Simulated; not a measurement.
# Which starts lead to the lowest NbAgTe₂Br₃ cell?

Computed with an electronic-structure code, DFT PBE, scalar-relativistic, plane waves, PAW. Each cell gets a short relaxation within its symmetry: 420 eV, a coarse mesh through Γ, smearing of 0.15 eV, at most 16 steps to 0.08 eV/Å and 0.8 GPa. No spin polarisation. Energies are free energies per atom, good to about 0.1 eV/atom between metallic cells, end volumes are rough, and groups of ends are read at 0.1 Å.

The candidates are structure types from databases with the species swapped and random cells on Wyckoff sites, with guessed sizes.

```tsv
#	made from	sites	V start (Å³/atom)
1	random sites (P-6m2)	Nb 1a; Ag 1c; Te 2h; Br 2i, 1b	33.4
2	random sites (R3m)	Nb 3a; Ag 3a; Te 3a, 3a; Br 9b	34.7
3	random sites (P-6m2)	Nb 1e; Ag 1b; Te 1a, 1f; Br 2h, 1c	36.8
4	random sites (Amm2)	Nb 2b; Ag 2a; Te 4c; Br 2b, 4c	30.3
5	random sites (P3m1)	Nb 1a; Ag 1a; Te 1b, 1b; Br 3d	36.2
6	random sites (Pmm2)	Nb 1a; Ag 1d; Te 1d, 1b; Br 1d, 1c, 1a	28.8
7	random sites (P3m1)	Nb 1b; Ag 1a; Te 1b, 1b; Br 3d	35.7
8	random sites (P-3m1)	Nb 1a; Ag 1b; Te 2d; Br 3f	34.5
9	random sites (Amm2)	Nb 2b; Ag 2a; Te 2a, 2b; Br 2a, 4e	28.8
10	InCo3SnS2 cell (R-3m)	Nb 3a; Ag 3b; Te 6c; Br 9e	25.1
11	random sites (Cmmm)	Nb 2a; Ag 2c; Te 4k; Br 4f, 2d	35.1
12	random sites (P-4m2)	Nb 1b; Ag 1d; Te 2g; Br 2e, 1c	36.4
13	random sites (P-3m1)	Nb 1a; Ag 1b; Te 2d; Br 3e	31.2
14	random sites (P6/mmm)	Nb 1b; Ag 1a; Te 2c; Br 3g	28.8
15	random sites (P6/mmm)	Nb 1b; Ag 1a; Te 2d; Br 3g	31.9
16	random sites (P-6)	Nb 1b; Ag 1e; Te 1a, 1d; Br 3j	28.7
17	K2PdBrCl3 cell (Amm2)	Nb 2a; Ag 2a; Te 4e; Br 2a, 4d	32.4
18	random sites (Cmmm)	Nb 2a; Ag 2c; Te 4j; Br 4f, 2d	31.5
19	random sites (Immm)	Nb 2b; Ag 2a; Te 4i; Br 2c, 4j	31.3
20	random sites (R-3m)	Nb 3b; Ag 3a; Te 6c; Br 9d	29.2
21	random sites (I-4m2)	Nb 2b; Ag 2a; Te 4f; Br 2c, 4f	31.5
22	random sites (P2)	Nb 1d; Ag 1b; Te 1a, 1b; Br 2e, 1a	32.6
```

Task: What does the screen give?

Result: The lowest end, though stopped early, has space group Amm2 (No. 38) and 34.7 Å³/atom; only candidate 17 reaches it. The lowest start before relaxing, candidate 20, ends 0.60 eV/atom higher, so unrelaxed energies would have misled.

| # | E start (eV/atom) | E end (eV/atom) | end group | V end (Å³/atom) | finished | same end as |
| --- | --- | --- | --- | --- | --- | --- |
| 17 | 1.08 | 0.00 | Amm2 | 34.7 | stopped early | - |
| 9 | 7.91 | 0.17 | Amm2 | 36.0 | stopped early | - |
| 22 | 2.30 | 0.21 | P2 | 35.6 | yes | - |
| 12 | 1.44 | 0.33 | P-4m2 | 33.1 | stopped early | - |
| 4 | 1.45 | 0.34 | Amm2 | 35.4 | stopped early | - |
| 6 | 4.62 | 0.45 | Pmm2 | 27.5 | stopped early | - |
| 2 | 12.61 | 0.46 | R3m | 44.7 | yes | - |
| 5 | 0.92 | 0.47 | P3m1 | 40.4 | yes | - |
| 19 | 1.87 | 0.48 | Immm | 33.4 | stopped early | - |
| 21 | 2.19 | 0.51 | I-4m2 | 29.3 | stopped early | - |
| 20 | 0.80 | 0.60 | R-3m | 27.6 | yes | - |
| 10 | 1.66 | 0.60 | R-3m | 27.5 | yes | 20 |
| 7 | 5.60 | 0.70 | P3m1 | 39.8 | yes | - |
| 3 | 1.13 | 0.78 | P-6m2 | 33.1 | yes | - |
| 13 | 1.68 | 1.08 | P6/mmm | 25.7 | yes | - |
| 16 | 1.89 | 1.09 | P-6 | 37.9 | yes | - |
| 14 | 3.01 | 1.12 | P6/mmm | 30.1 | yes | - |
| 1 | 1.18 | 1.13 | P-6m2 | 32.5 | yes | - |
| 11 | 3.01 | 1.15 | Cmmm | 54.2 | yes | - |
| 8 | 10.26 | 1.29 | P-3m1 | 28.9 | stopped early | - |
| 15 | 4.31 | 1.51 | P6/mmm | 56.7 | yes | - |
| 18 | 14.39 | 1.91 | Cmmm | 36.6 | stopped early | - |

Energies count from the lowest end; groups are read at 0.1 Å. Cells stopped early, at the step cap or the time limit, are upper bounds. Ends are matched loosely, so a merged end can be a slightly distorted copy, and ends listed apart can be strained forms of one structure.

Weakly bound directions are ill-defined at this level, which has no dispersion term (P2, R3m, P3m1), and this can change margins and order among such cells. Spin–orbit coupling, which can matter for Te, is left out. A magnetic state wasn't ruled out in cells without spin, among them P2, R3m, P3m1, R-3m. The runs shown took about 27 CPU minutes on Arm Neoverse V2, a shared host. Some structure types and database cells were kept out of the candidates from the start, so a known form may be missing.
